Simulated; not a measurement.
The calculation used an electronic-structure code, DFT PBE, scalar-relativistic, plane waves, PAW. Settings: cutoff 420 eV, Γ-centred meshes spaced at most about 0.3 Å⁻¹, and about 0.25 Å⁻¹ or finer for metals (2π included), Gaussian smearing. No spin polarisation.

These are static total energies at zero pressure.

Problem. Order these relaxed structures of YMgF3 by energy, lowest first, with the energy over the lowest of them.
1.

```cif
data_structure
_symmetry_space_group_name_H-M 'P4/mbm'
_symmetry_Int_Tables_number 127
_cell_length_a 7.0713
_cell_length_b 7.0713
_cell_length_c 3.7534
_cell_angle_alpha 90.000
_cell_angle_beta 90.000
_cell_angle_gamma 90.000
_cell_volume 187.68
loop_
_atom_site_label
_atom_site_type_symbol
_atom_site_symmetry_multiplicity
_atom_site_Wyckoff_symbol
_atom_site_fract_x
_atom_site_fract_y
_atom_site_fract_z
_atom_site_occupancy
Y1 Y 2 c 0.00000 0.50000 0.50000 1
Mg1 Mg 2 a 0.50000 0.50000 0.00000 1
F1 F 4 g 0.87276 0.37276 0.00000 1
F2 F 2 b 0.50000 0.50000 0.50000 1
```

2.

```cif
data_structure
_symmetry_space_group_name_H-M 'Pm-3m'
_symmetry_Int_Tables_number 221
_cell_length_a 4.5133
_cell_length_b 4.5133
_cell_length_c 4.5133
_cell_angle_alpha 90.000
_cell_angle_beta 90.000
_cell_angle_gamma 90.000
_cell_volume 91.94
loop_
_atom_site_label
_atom_site_type_symbol
_atom_site_symmetry_multiplicity
_atom_site_Wyckoff_symbol
_atom_site_fract_x
_atom_site_fract_y
_atom_site_fract_z
_atom_site_occupancy
Y1 Y 1 b 0.50000 0.50000 0.50000 1
Mg1 Mg 1 a 0.00000 0.00000 0.00000 1
F1 F 3 c 0.50000 0.50000 0.00000 1
```

3.

```cif
data_structure
_symmetry_space_group_name_H-M 'Pm'
_symmetry_Int_Tables_number 6
_cell_length_a 4.2064
_cell_length_b 3.7251
_cell_length_c 6.2219
_cell_angle_alpha 90.000
_cell_angle_beta 109.552
_cell_angle_gamma 90.000
_cell_volume 91.87
loop_
_atom_site_label
_atom_site_type_symbol
_atom_site_symmetry_multiplicity
_atom_site_Wyckoff_symbol
_atom_site_fract_x
_atom_site_fract_y
_atom_site_fract_z
_atom_site_occupancy
Y1 Y 1 a 0.81536 0.00000 0.95578 1
Mg1 Mg 1 b 0.47624 0.50000 0.38103 1
F1 F 1 a 0.25733 0.00000 0.84498 1
F2 F 1 b 0.73095 0.50000 0.72437 1
F3 F 1 b 0.73643 0.50000 0.14554 1
```

Solution. 3 (0 meV/atom), 2 (123 meV/atom), 1 (345 meV/atom). Forms: cell 3 Pm; cell 2 cubic perovskite type, Pm-3m; cell 1 P4/mbm. Counting F atoms around Mg and Y (those within 1.25 times the shortest such distance or 1.15 times the sum of covalent radii, 1.27 where that leaves under three; the shortest distance is added where it exceeds 1.18 times the sum of covalent radii): cell 3 has Y 6, Mg 2; cell 2 has Y 6, Mg 12 from 3.2 Å; cell 1 has Y 4, Mg 2. All come from invented guesses. Shaken at random and relaxed again, cell 3 came back.

Cells without such a test can be saddle points. Some types were kept out of the candidates beforehand, so the set may lack a known form.
